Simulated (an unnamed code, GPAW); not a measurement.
# Geometry or basis: what sets the conductance of furan-2,5-dithiol between two Ir chains

How well does furan-2,5-dithiol between two Ir chains conduct once its atoms have relaxed, and how much do cheaper levels lose?

Main program and level: GPAW 26.7.0 and the unnamed code; unnamed-code plane waves; relaxation of the junction with the lead ends held, in the first sound run; inputs show where later runs differ.

Report form: the programs' logs are mostly left out.

### 1. The starting structure

The cell holds 25 atoms: 16 Ir, 2 S, 4 C, 1 O and 2 H. Cell: a = 14.120 Å, b = 9.000 Å, c = 42.643 Å, α = 90.0°, β = 90.0°, γ = 90.0°. Regions: left lead, 8 atoms (8 Ir); channel, 9 atoms (2 S, 4 C, 1 O and 2 H); right lead, 8 atoms (8 Ir). Vacuum lies along a and b. The structure is stacked along c, and the current runs across the ab planes.

### 2. Relaxation

Transmission follows bond lengths closely, so the atoms between the held lead ends are relaxed first, from a slightly shaken start that lets symmetry break.

input.yaml reads:

```yaml
crystal:
  lattice:
    - [14.1198444661, 0.0, 0.0]
    - [0.0, 9.0, 0.0]
    - [0.0, 0.0, 42.6432837293]
  atoms:
    - { symbol: Ir, position: [0.5, 0.5, 0.0269679044] }
    - { symbol: Ir, position: [0.5, 0.5, 0.0809037133] }
    - { symbol: Ir, position: [0.5, 0.5, 0.1348395221] }
    - { symbol: Ir, position: [0.5, 0.5, 0.188775331] }
    - { symbol: Ir, position: [0.5, 0.5, 0.2427111398] }
    - { symbol: Ir, position: [0.5, 0.5, 0.2966469487] }
    - { symbol: Ir, position: [0.5007522172, 0.4999834488, 0.3502087727] }
    - { symbol: Ir, position: [0.4951630491, 0.5000623846, 0.4051709801] }
[... 13 atom lines left out ...]
    - { symbol: Ir, position: [0.5, 0.5, 0.811224669] }
    - { symbol: Ir, position: [0.5, 0.5, 0.8651604779] }
    - { symbol: Ir, position: [0.5, 0.5, 0.9190962867] }
    - { symbol: Ir, position: [0.5, 0.5, 0.9730320956] }
kpoints:
  mp_grid: { grid: [1, 1, 2] }
hamiltonian:
  xc: pbe
scf:
  occupations: { method: fermi_dirac, width: 0.1 }
relax:
  f_tol: 0.03
  max_steps: 80
  constraints: [{ sites: [0, 1, 2, 3, 4, 5, 19, 20, 21, 22, 23, 24] }]
```

Launch:

```console
dft run input.yaml --threads 4 --pin off --max-ram 8192MiB --backend cpu --events-out ev --progress --plain --runs-dir out
```

Run time: 13 min. Hardware: 4 threads of Arm Neoverse N1, shared host; peak memory 5.8 GiB; 50 min of CPU time.

This run has no spin polarisation, although Ir can carry a moment.

The steps of the relaxation:

```
step  energy less that of the first step (eV)  largest force component (eV/Å)
   1                                   0.0000                          3.3623
   2                                  -0.5801                          1.2409
   3                                  -0.9822                          0.7735
   4                                  -1.3445                          0.6383
   5                                  -1.6307                          0.4665
   6                                  -1.8528                          0.4498
   7                                  -2.0191                          0.2807
   8                                  -2.0470                          0.4397
   9                                  -2.0843                          0.1434
  10                                  -2.0886                          0.1341
  11                                  -2.0908                          0.0510
  12                                  -2.0917                          0.0238
  13                                  -2.0922                          0.0239
```

The atoms that moved most (Å):

```
atom      dx      dy      dz  length
 Ir7  -1.135   0.006  -0.266   1.166
Ir19   1.041  -0.013   0.201   1.060
 O11   0.493   0.002   0.451   0.668
 S16   0.069   0.005   0.643   0.647
  S9   0.603   0.025   0.127   0.617
 C10   0.578   0.014   0.210   0.615
 Ir8  -0.200  -0.002  -0.478   0.518
 H12   0.449  -0.007  -0.176   0.482
```

Numbers from this step:

| Item | Value |
| --- | --- |
| free energy | -194311.2838 eV |
| smearing term TS | 1.537 eV |
| symmetry operations | 1 |

The relaxation lowered the energy of the cell by 2.09 eV.

### 3. Plane waves, PBE

A plane-wave run comes first: its basis does not favour the atoms, so it serves as the reference for the orbital bases.

This step: unnamed-code plane waves; Landauer transmission by layers, zero bias (unnamed code).

input.yaml reads:

```yaml
crystal:
  lattice:
    - [14.1198444661, 0.0, 0.0]
    - [0.0, 9.0, 0.0]
    - [0.0, 0.0, 42.6432837293]
  atoms:
    - { symbol: Ir, position: [0.5, 0.5, 0.0269679044] }
    - { symbol: Ir, position: [0.5, 0.5, 0.0809037133] }
    - { symbol: Ir, position: [0.5, 0.5, 0.1348395221] }
    - { symbol: Ir, position: [0.5, 0.5, 0.188775331] }
    - { symbol: Ir, position: [0.5, 0.5, 0.2427111398] }
    - { symbol: Ir, position: [0.5, 0.5, 0.2966469487] }
    - { symbol: Ir, position: [0.4203613456, 0.5006086151, 0.3439748098] }
    - { symbol: Ir, position: [0.4810061318, 0.4998132624, 0.3939672291] }
[... 13 atom lines left out ...]
    - { symbol: Ir, position: [0.5, 0.5, 0.811224669] }
    - { symbol: Ir, position: [0.5, 0.5, 0.8651604779] }
    - { symbol: Ir, position: [0.5, 0.5, 0.9190962867] }
    - { symbol: Ir, position: [0.5, 0.5, 0.9730320956] }
kpoints:
  mp_grid: { grid: [1, 1, 2] }
hamiltonian:
  xc: pbe
scf:
  occupations: { method: fermi_dirac, width: 0.1 }
output:
  transmission:
    leads: [[0, 1]]
    e_range: [-2, 2]
    de: 0.025
    kmesh: [1, 1]
    reduced_basis: true
  write_potential: true
  write_density: true
  volumetric_format: npy
```

The job ended after 6.2 h (4 threads; peak memory 6.2 GiB; 20 h of CPU time).

This step gave:

```
free energy                                             : -194311.2836 eV
lead level                                              : 0 eV from the Fermi level
transmission at the Fermi level (one spin)              : 0.7763
open channels of the lead at the Fermi level (one spin) : 6
step of the potential along the lead                    : 14.4 meV
offset of the lead                                      : 0 Å
filling of the lead less its bulk value, in size        : 7.8 meV
conductance                                             : 0.8184 G₀
```

One spin. Table of transmission, zone mean by energy, zero at the Fermi level:

energy (eV), transmission, zone mean and a bar:
```
   -2.000       0.46 #############
   -1.800       0.35 ##########
   -1.600       0.33 ##########
   -1.400       0.43 #############
   -1.275       0.99 #############################
   -1.200       0.66 ###################
   -1.000       0.12 ####
   -0.800       0.41 ############
   -0.600       0.50 ###############
   -0.400       0.76 ######################
   -0.250       1.00 #############################
   -0.200       0.98 ############################
    0.000       0.78 #######################
    0.100       1.03 ##############################
    0.200       1.00 #############################
    0.400       0.69 ####################
    0.600       0.62 ##################
    0.675       1.00 #############################
    0.800       0.18 #####
    1.000       0.02 
    1.200       0.01 
    1.400       0.01 
    1.600       0.01 
    1.800       0.00 
    2.000       0.00
```

One spin. Table of open channels, zone mean by energy, zero at the Fermi level:

```csv
energy (eV),"open channels, zone mean"
-2.000,3
-1.900,4
-1.800,4
-1.700,4
-1.600,4
-1.500,4
-1.400,6
-1.300,6
-1.200,6
-1.100,6
-1.000,6
-0.900,6
-0.800,6
-0.700,6
-0.600,6
-0.500,6
-0.400,6
-0.300,6
-0.200,6
-0.100,6
0.000,6
0.100,4
0.200,4
0.300,4
0.400,4
0.500,4
0.600,4
0.700,4
0.800,4
0.900,4
1.000,3
1.100,3
1.200,3
1.300,3
1.400,3
1.500,3
1.600,3
1.700,3
1.800,3
1.900,3
2.000,3
```

Crystal 0, spin -, k parallel (0, 0); distinct values, listed up to 1.5 1/Å. The Im kz of the slowest decaying states by energy, zero at the Fermi level:

| energy (eV) | decay 1 (Å⁻¹) | decay 2 (Å⁻¹) | decay 3 (Å⁻¹) | decay 4 (Å⁻¹) |
| --- | --- | --- | --- | --- |
| -2.000 | 0.0382 | 0.549 | 0.550 | 1.31 |
| -1.800 | 0.446 | 0.446 | 1.29 | 1.31 |
| -1.600 | 0.301 | 0.302 | 1.27 | 1.29 |
| -1.400 | 1.24 | 1.27 | 1.34 | 1.41 |
| -1.200 | 1.22 | 1.25 | 1.32 | 1.39 |
| -1.000 | 1.20 | 1.23 | 1.30 | 1.37 |
| -0.800 | 1.18 | 1.21 | 1.28 | 1.36 |
| -0.600 | 1.16 | 1.19 | 1.26 | 1.34 |
| -0.400 | 1.14 | 1.17 | 1.24 | 1.32 |
| -0.200 | 1.11 | 1.14 | 1.22 | 1.30 |
| 0.000 | 1.09 | 1.12 | 1.19 | 1.27 |
| 0.200 | 0.245 | 0.245 | 1.06 | 1.10 |
| 0.400 | 0.368 | 0.368 | 1.04 | 1.08 |
| 0.600 | 0.451 | 0.451 | 1.02 | 1.05 |
| 0.800 | 0.515 | 0.515 | 0.990 | 1.03 |
| 1.000 | 0.0976 | 0.567 | 0.964 | 1.00 |
| 1.200 | 0.198 | 0.610 | 0.610 | 0.938 |
| 1.400 | 0.259 | 0.648 | 0.648 | 0.911 |
| 1.600 | 0.304 | 0.680 | 0.680 | 0.883 |
| 1.800 | 0.340 | 0.709 | 0.709 | 0.855 |
| 2.000 | 0.371 | 0.735 | 0.735 | 0.826 |

Crystal 0, spin -, k parallel (0, 0). The Re kz of states that move upwards by energy, zero at the Fermi level:

| energy (eV) | channel 1 (Å⁻¹) | channel 2 (Å⁻¹) | channel 3 (Å⁻¹) | channel 4 (Å⁻¹) | channel 5 (Å⁻¹) | channel 6 (Å⁻¹) |
| --- | --- | --- | --- | --- | --- | --- |
| -2.000 | -0.681 | -0.680 | 0.707 | - | - | - |
| -1.800 | -0.648 | -0.647 | 0.259 | 0.724 | - | - |
| -1.600 | -0.616 | -0.615 | 0.370 | 0.741 | - | - |
| -1.400 | -0.585 | -0.584 | 0.154 | 0.154 | 0.455 | 0.758 |
| -1.200 | -0.555 | -0.554 | 0.382 | 0.383 | 0.527 | 0.776 |
| -1.000 | -0.525 | -0.524 | 0.528 | 0.528 | 0.591 | 0.796 |
| -0.800 | -0.496 | -0.495 | 0.648 | 0.652 | 0.653 | 0.817 |
| -0.600 | -0.466 | -0.465 | 0.698 | 0.769 | 0.769 | 0.841 |
| -0.400 | -0.437 | -0.437 | 0.742 | 0.871 | 0.888 | 0.888 |
| -0.200 | -0.409 | -0.408 | 0.777 | 0.908 | 1.02 | 1.02 |
| 0.000 | -0.380 | -0.379 | 0.806 | 0.951 | 1.21 | 1.21 |
| 0.200 | -0.351 | -0.350 | 0.829 | 1.00 | - | - |
| 0.400 | -0.322 | -0.321 | 0.850 | 1.06 | - | - |
| 0.600 | -0.293 | -0.292 | 0.868 | 1.13 | - | - |
| 0.800 | -0.263 | -0.262 | 0.885 | 1.22 | - | - |
| 1.000 | -0.233 | -0.232 | 0.902 | - | - | - |
| 1.200 | -0.202 | -0.201 | 0.918 | - | - | - |
| 1.400 | -0.170 | -0.168 | 0.933 | - | - | - |
| 1.600 | -0.136 | -0.134 | 0.949 | - | - | - |
| 1.800 | -0.0980 | -0.0962 | 0.964 | - | - | - |
| 2.000 | -0.0501 | -0.0476 | 0.979 | - | - | - |

The electrostatic potential energy of an electron (with the applied field's), less the Fermi level, planar mean oscillates, so the rows of the table below give means over windows of 2.22 Å about each position, cut where the curve ends. Its first 14 maxima inside the range that stand out by 2 % of the span (Å: eV): 2.4: 5.41, 4.6: 5.41, 7.0: 5.38, 9.2: 5.34, 11.5: 5.24, 13.6: 4.89, 15.7: 4.94, 17.8: 4.76, 19.5: 4.81, 21.9: 4.38, 23.1: 4.10, 24.7: 4.81, 26.9: 4.83, 29.0: 4.88. Its first 14 minima: 1.2: 4.26, 3.4: 4.25, 5.8: 4.24, 8.0: 4.20, 10.4: 4.13, 12.7: 4.00, 14.7: 3.92, 16.9: 3.88, 18.8: 4.32, 21.0: 3.55, 22.5: 3.52, 23.5: 3.93, 25.9: 3.81, 28.0: 3.87.

The electrostatic potential energy of an electron (with the applied field's), less the Fermi level, planar mean by z; means over each step:

```csv
z (Å),"electrostatic potential energy of an electron (with the applied field's), less the Fermi level, planar mean (eV)"
1.11,4.82
3.33,4.81
5.55,4.80
7.77,4.77
9.99,4.71
12.21,4.60
14.43,4.41
16.65,4.38
18.87,4.55
21.09,4.00
23.31,3.98
25.53,4.31
27.75,4.36
29.97,4.51
32.19,4.67
34.41,4.74
36.63,4.79
38.85,4.81
41.07,4.83
```

The valence density, planar mean oscillates, so the rows of the table below give means over windows of 2.22 Å about each position, cut where the curve ends. Its first 14 maxima inside the range that stand out by 2 % of the span (Å: e/Å³): 1.2: 0.114, 3.4: 0.114, 5.8: 0.114, 8.0: 0.114, 10.4: 0.115, 12.6: 0.113, 14.7: 0.115, 16.7: 0.115, 18.4: 0.0310, 21.0: 0.0922, 22.7: 0.0561, 25.9: 0.115, 28.0: 0.114, 30.1: 0.113. Its first 14 minima: 2.4: 0.0179, 4.6: 0.0176, 7.0: 0.0179, 9.2: 0.0176, 11.5: 0.0180, 13.6: 0.0241, 15.7: 0.0211, 17.8: 0.0240, 19.7: 0.0183, 21.9: 0.0418, 24.7: 0.0174, 26.9: 0.0229, 29.0: 0.0233, 31.1: 0.0180.

The valence density, planar mean by z; means over each step:

z (Å), valence density, planar mean (e/Å³) and a bar from the least value:
```
     1.11      0.060 ###########################
     3.33      0.060 ###########################
     5.55      0.060 ###########################
     7.77      0.059 ###########################
     9.99      0.059 ###########################
    12.21      0.060 ###########################
    14.43      0.063 ##############################
    16.65      0.062 #############################
    18.87      0.025 
    21.09      0.057 #########################
    23.31      0.043 ##############
    25.53      0.060 ############################
    27.75      0.062 ##############################
    29.97      0.061 ############################
    32.19      0.060 ###########################
    34.41      0.060 ###########################
    36.63      0.059 ###########################
    38.85      0.059 ###########################
    41.07      0.059 ###########################
```

T at the Fermi level is 0.776 of 6 open channels a spin, without spin-orbit coupling, which is large for these atoms.

### 4. GPAW, dzp

The script solves lead and junction separately, takes H and S in the orbital basis, and joins semi-infinite leads through their self-energies; the dzp basis is the working standard.

This step: GPAW LCAO, PAW setups; Landauer transmission from Green's functions with principal layers (ASE), zero bias (GPAW 26.7.0).

run.py reads:

```python
import json
import numpy as np
from ase import Atoms
from ase.transport.calculators import TransportCalculator
from gpaw import GPAW, FermiDirac
from gpaw.lcao.tools import get_lcao_hamiltonian
from scipy.linalg import eigh

# The junction with lead layers at both ends, along the third cell vector
device = Atoms(
    ['Ir', 'Ir', 'Ir', 'Ir', 'Ir', 'Ir', 'Ir', 'Ir', 'S', 'C', 'O', 'H', 'C', 'C', 'C', 'S', 'H', 'Ir', 'Ir', 'Ir', 'Ir', 'Ir', 'Ir', 'Ir', 'Ir'],
    positions=[
        [7.05992, 4.50000, 1.15000],
        [7.05992, 4.50000, 3.45000],
        [7.05992, 4.50000, 5.75000],
        [7.05992, 4.50000, 8.05000],
        [7.05992, 4.50000, 10.35000],
        [7.05992, 4.50000, 12.65000],
        [5.93544, 4.50548, 14.66822],
        [6.79173, 4.49832, 16.80006],
        [5.62036, 4.50873, 18.65202],
        [5.89041, 4.50693, 20.37928],
        [7.03115, 4.49443, 21.16273],
        [3.73525, 4.52849, 20.87760],
        [4.76339, 4.51781, 21.22551],
        [6.61583, 4.49768, 22.50322],
        [5.21618, 4.51136, 22.53818],
        [7.81272, 4.48407, 23.75948],
        [4.62152, 4.51556, 23.44529],
        [7.11434, 4.49290, 25.88305],
        [8.12827, 4.47070, 27.94114],
        [7.05992, 4.50000, 29.99328],
        [7.05992, 4.50000, 32.29328],
        [7.05992, 4.50000, 34.59328],
        [7.05992, 4.50000, 36.89328],
        [7.05992, 4.50000, 39.19328],
        [7.05992, 4.50000, 41.49328]],
    cell=[[14.11984, 0.0, 0.0], [0.0, 9.0, 0.0], [0.0, 0.0, 42.64328]],
    pbc=True)

# One principal layer of the lead: the first 5 atoms of the device
lead = Atoms(
    ['Ir', 'Ir', 'Ir', 'Ir', 'Ir'],
    positions=[
        [7.05992, 4.50000, 1.15000],
        [7.05992, 4.50000, 3.45000],
        [7.05992, 4.50000, 5.75000],
        [7.05992, 4.50000, 8.05000],
        [7.05992, 4.50000, 10.35000]],
    cell=[[14.11984, 0.0, 0.0], [0.0, 9.0, 0.0], [0.0, 0.0, 11.5]],
    pbc=True)

settings = dict(mode='lcao', basis='dzp', xc='PBE', h=0.18,
                occupations=FermiDirac(0.1), maxiter=250,
                mixer=dict(beta=0.1, nmaxold=8, weight=100.0),
                convergence=dict(density=0.0001))
energies = np.arange(-2, 2 + 1e-9, 0.025)
eta = 0.0001
n1, n2 = 1, 1
# k and -k transmit alike, so half of the mesh across the current serves
mesh = [(i, j) for i in range(n1) for j in range(n2) if (i, j) <= (-i % n1, -j % n2)]
weights = np.array([1 if (i, j) == (-i % n1, -j % n2) else 2 for i, j in mesh]) / (n1 * n2)

# [... helper functions left out ...]
fermi_lead = ground_state(lead, (1, 1, 10), 'lead.txt')
fermi_device = ground_state(device, (1, 1, 2), 'device.txt')
# [... loop over the mesh left out, but for ...]
        # Shift the lead onto the potential of the device's first layer
        shift = ((H[:, 0, 0] - H0[:, 0, 0]) / S0[0, 0]).real.mean()
# [...]
kT = 8.617333e-5 * 300
bias = [0.1, 0.2, 0.5, 1.0, 1.5, 2.0]
# [... integrals and printing left out ...]
```

Launch:

```console
OMP_NUM_THREADS=1 OPENBLAS_NUM_THREADS=1 python run.py
```

This step gave:

| Quantity | Value |
| --- | --- |
| conductance | 0.8165 G₀ |
| largest coupling past the next principal layer | 1.48e-6 eV |
| largest misfit of the first principal layer | 0.1484 eV |
| shift that aligns the lead | -0.009549 eV |
| basis functions of the junction | 533 |
| basis functions of a principal layer | 135 |
| transmission at the Fermi level (one spin) | 0.7992 |

One spin. Transmission, zone mean against energy, zero at the Fermi level:

```
energy (eV)  transmission, zone mean
     -2.000                    0.410
     -1.900                    0.365
     -1.800                    0.335
     -1.700                    0.322
     -1.600                    0.330
     -1.500                    0.373
     -1.400                    0.489
     -1.300                    0.700
     -1.225                     1.01
     -1.200                    0.916
     -1.100                    0.344
     -1.000                    0.213
     -0.900                    0.226
     -0.800                    0.299
     -0.700                    0.349
     -0.600                    0.360
     -0.500                    0.395
     -0.400                    0.522
     -0.300                    0.809
     -0.200                     1.01
     -0.100                    0.901
      0.000                    0.799
      0.100                     1.02
      0.125                     1.03
      0.200                     1.01
      0.300                    0.929
      0.400                    0.540
      0.500                    0.428
      0.600                    0.729
      0.650                     1.00
      0.700                    0.563
      0.800                   0.0946
      0.900                   0.0301
      1.000                   0.0153
      1.100                   0.0103
      1.200                  0.00814
      1.300                  0.00712
      1.400                  0.00653
      1.500                  0.00605
      1.600                  0.00546
      1.700                  0.00471
      1.800                  0.00384
      1.900                  0.00287
      2.000                  0.00235
```

Not self-consistent under bias; the bias window is split evenly. Current through one cell, from the zero-bias transmission against bias:

```csv
bias (V),"current through one cell, from the zero-bias transmission (μA)"
0.100,6.38
0.200,13.1
0.500,35.7
1.000,60.9
1.500,79.5
2.000,86.0
```

Transmission of the three most open eigenchannels against energy, zero at the Fermi level:

```csv
energy (eV),channel 1,channel 2,channel 3
-2.000,0.363,0.0459,0.00163
-1.800,0.303,0.0301,0.00175
-1.600,0.316,0.0118,0.00201
-1.400,0.478,0.0102,1.1e-4
-1.200,0.903,0.0125,3.0e-4
-1.000,0.184,0.0285,3.7e-4
-0.800,0.184,0.114,4.8e-4
-0.600,0.235,0.125,5.7e-4
-0.400,0.465,0.0557,6.7e-4
-0.200,0.979,0.0329,6.3e-4
0.000,0.772,0.0274,2.9e-4
0.200,0.975,0.0346,5.1e-5
0.400,0.520,0.0200,2.4e-5
0.600,0.715,0.0137,1.1e-5
0.800,0.0856,0.00905,2.7e-6
1.000,0.0105,0.00478,1.6e-7
1.200,0.00457,0.00357,0
1.400,0.00463,0.00190,7.0e-7
1.600,0.00420,0.00126,7.2e-6
1.800,0.00313,6.9e-4,2.8e-5
2.000,0.00235,8.7e-12,1.9e-12
```

At the Fermi level T is 0.799 against 0.776 in plane waves. Couplings past the next layer reach 1.5e-6 eV, small enough to drop; the matrix elements of the cell's first layer differ from the bulk lead's by up to 0.15 eV. That layer keeps its own values in the calculation, and only beyond it is the lead taken as perfect. The Fermi levels of lead and junction count from different zeros of potential, one for each periodic cell; with both set to zero, the small remaining shift is what aligns them. Without spin-orbit coupling, which is large for these atoms, channel counts and T are those of the scalar-relativistic bands. By hand: G = 0.8165 × 77.48 μS = 63.3 μS, a resistance of 15.8 kΩ; at 0.1 V a linear junction would pass 6.33 μA, and the integral over the bias window gives 6.38 μA.

### 5. GPAW, szp: basis = "szp(dzp)"

The second zeta is dropped, the polarisation orbitals stay.

Edit run.py of step 4 so:

```diff
@@ -52,3 +52,3 @@
 
-settings = dict(mode='lcao', basis='dzp', xc='PBE', h=0.18,
+settings = dict(mode='lcao', basis='szp(dzp)', xc='PBE', h=0.18,
                 occupations=FermiDirac(0.1), maxiter=250,
```

This step gave:

| Property | Result |
| --- | --- |
| conductance | 0.8276 G₀ |
| largest misfit of the first principal layer | 0.1560 eV |
| shift that aligns the lead | -0.005362 eV |
| basis functions of the junction | 311 |
| basis functions of a principal layer | 75 |
| transmission at the Fermi level (one spin) | 0.8025 |

The conductance, 0.828 G₀, lies 1.4 % above that of the dzp run.

(Continued in part 2 of 2.)

[Logs are printed without paths, hosts, clocks, repeated set-up lines and the standing remarks that a program may print on its own settings, such as how far it seeks lower states.]

[Hosts, paths, dates, database ids (printed as entryN), source tags and the programs' standing remarks are cut or masked in the printed files.]
